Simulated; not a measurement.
# Structures of HfRu$_{3}$: which is lowest?

Plane-wave DFT with scalar-relativistic PAW potentials, cutoff 420 eV, Γ-centred meshes chosen by cell and gap, Gaussian smearing with energies taken to zero width. Every cell was relaxed (cell and atoms) in a run of its own, within the symmetry of its start. Functional: PBE.

Relaxed structures (starts from databases or built by putting these elements on another compound's sites):
A. Fm-3m, 4 atoms in the computed cell, a = 6.302 Å; sites (symmetry × multiplicity) Hf m-3m × 4, Ru -43m × 8 + m-3m × 4; start: built
B. Pm-3n, 8 atoms in the computed cell, a = 5.028 Å; sites (symmetry × multiplicity) Hf m-3. × 2, Ru -4m.2 × 6; start: built
C. I4/mmm, 4 atoms in the computed cell, a = 3.932 Å, c = 8.006 Å; sites (symmetry × multiplicity) Hf 4/mmm × 2, Ru -4m2 × 4 + 4/mmm × 2; start: built

Task: Rank them by energy. Could pressure change the order?

Result:
```csv
structure,group,E − E(lowest) (meV/atom),V (Å³/atom),gap on mesh (eV)
C,I4/mmm,0.0,15.47,0.00
A,Fm-3m,176,15.64,0.00
B,Pm-3n,231,15.89,0.00
```

C is lowest, 176 meV/atom under A. The lowest is also the densest of these, so pressure wouldn't bring one of the others in at first order. Other structures may lie lower than all of these, and vibrations aren't counted.

Spin-orbit coupling is left out, which matters for the bands of heavy elements.

Timing: 3 timed runs behind this (PBE cell relaxation; inputs of 4 to 8 atoms) needed 60 s to 4.9 min of wall time each, on one thread of AMD EPYC 7R43 (Zen 3) or Intel Xeon Platinum 8375C (Ice Lake), where recorded. Some hosts were shared with other jobs. The program was a development build.
